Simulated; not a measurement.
## Formation energy of ThP in the CrB-type structure

The computed numbers are results of PBE, scalar-relativistic (no spin polarisation) in a plane-wave PAW code at 420 eV, Γ-centred 10×10×8 mesh, 0.05 eV Gaussian smearing. The datasets are the program's generated set soft_2.

The start was a prototype's sites filled with these elements. The Crystallography Open Database lists the compound in space group Fm-3m (rock salt), so this is a trial structure.

Symmetry: Cmcm, No. 63, orthorhombic system. Conventional cell: a = 3.843 Å, b = 11.359 Å, c = 4.416 Å, α = 90.00°, β = 90.00°, γ = 90.00°. Around Th (site symmetry m2m) lie 7 P at 2.93 to 3.36 Å. P (site symmetry m2m) is surrounded by 7 Th at 2.93 to 3.36 Å. (Shells end 15 % past the nearest neighbour.)

The elements were computed in their standard states with the same datasets, cutoff and functional (metals past bismuth relaxed, though not below 94.5 % of their measured volumes, the rest of the way estimated from pressure and bulk modulus). Absolute energies hang on the potentials; compare differences alone.

Energy of the relaxed cell (4 atoms, smearing extrapolated to zero): -27983.894 eV. Elements, in eV/atom: Th -13233.677, P -755.674.

Question: What is the formation energy?

Answer: [-27983.894 − (2 × -13233.677 + 2 × -755.674)] / 4 = -1.30 eV/atom, or -125 kJ per mole of atoms.

The value is for 0 K, without zero-point energy. A negative value shows stability against the elements alone, not against other compounds or structures.

A formal count (Th⁴⁺, P³⁻) leaves 1 electron a formula unit beyond the anions' closed shells. It goes into the bands above the anion p states, which fits the metal found.

For elements this heavy, spin–orbit coupling would shift levels and gaps; it isn't included here.

Timing: the PBE single point behind this (4 atoms in its input) took 87 s of wall time on 2 threads (processor not recorded). The program was a development build.
